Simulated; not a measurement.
Computed with DFT PBE, scalar-relativistic, plane waves, PAW. Settings: cutoff 420 eV, Γ-centred meshes spaced at most about 0.3 Å⁻¹, and about 0.25 Å⁻¹ or finer for metals (2π included), Gaussian smearing. No spin polarisation.

Temperature and zero-point effects are left out.

Two forms of As2CO3 were relaxed alike.

1.

```yaml
crystal:
  lattice:
    - [5.59905, 0.00000, 0.00000]
    - [-2.79953, 4.84892, 0.00000]
    - [0.00000, 0.00000, 2.87267]
  atoms:
    - { symbol: As, position: [0.33333, 0.66667, 0.00000] }
    - { symbol: As, position: [0.66667, 0.33333, 0.00000] }
    - { symbol: C, position: [0.00000, 0.00000, 0.00000] }
    - { symbol: O, position: [0.50000, 0.00000, 0.50000] }
    - { symbol: O, position: [0.00000, 0.50000, 0.50000] }
    - { symbol: O, position: [0.50000, 0.50000, 0.50000] }
```

2.

```yaml
crystal:
  lattice:
    - [4.09240, 0.00000, 0.00000]
    - [-2.04620, 3.54412, 0.00000]
    - [0.00000, 0.00000, 4.40265]
  atoms:
    - { symbol: As, position: [0.66667, 0.33333, 0.73026] }
    - { symbol: As, position: [0.33333, 0.66667, 0.26974] }
    - { symbol: C, position: [0.00000, 0.00000, 0.00000] }
    - { symbol: O, position: [0.00000, 0.00000, 0.50000] }
    - { symbol: O, position: [0.66667, 0.33333, 0.32626] }
    - { symbol: O, position: [0.33333, 0.66667, 0.67374] }
```

Question: Which form is favoured at zero pressure, and by what margin per atom?

Answer: Cell 2 is lower, by 119 meV/atom. Cell 1 has space group P6/mmm (No. 191), 13.0 Å³/atom and no gap on its mesh; cell 2 has space group P-3m1 (No. 164), 10.6 Å³/atom and no gap. The shortest distance is 2.16 Å (As–O) in cell 1 and 1.78 Å (As–O) in cell 2. Even the lower one lies +0.73 eV/atom against the reference forms of the elements (uncorrected), so neither is stable at this level. In cell 1, As is surrounded by 6 O at 2.16 Å, 2 As at 2.87 Å, 3 As at 3.23 Å and 3 C at 3.23 Å; C is surrounded by 2 C at 2.87 Å, 12 O at 3.15 Å and 6 As at 3.23 Å (long against the sum of covalent radii); around O lie 4 As at 2.16 Å, 6 O at 2.80–2.87 Å and 4 C at 3.15 Å. In cell 2, around As lie 1 O at 1.78 Å, 3 O at 2.38 Å, 4 O at 2.57–2.62 Å and 3 C at 2.64 Å; C is surrounded by 2 O at 2.20 Å, 6 As at 2.64 Å and 6 O at 2.77 Å; O on a site of symmetry -3m is surrounded by 2 C at 2.20 Å, 6 O at 2.48 Å and 6 As at 2.57 Å; 1 more site not described. Both come from invented guesses. The lowest form computed isn't among them: it has space group P-4m2 (No. 115), 10.4 Å³/atom and lies 222 meV/atom below the best shown.

Weakly bound directions are ill-defined at this level, which has no dispersion term (P-3m1), and this can change margins and order among such cells. The zero gap of P6/mmm, P-3m1 may come from the functional, which often closes small gaps. C stands nearly free of neighbours here, and without spin polarisation the energy of such atoms comes out too high. Cells relaxed within their symmetry can be saddle points. Some structure types and database cells were kept out of the candidates from the start, so a known form may be missing.
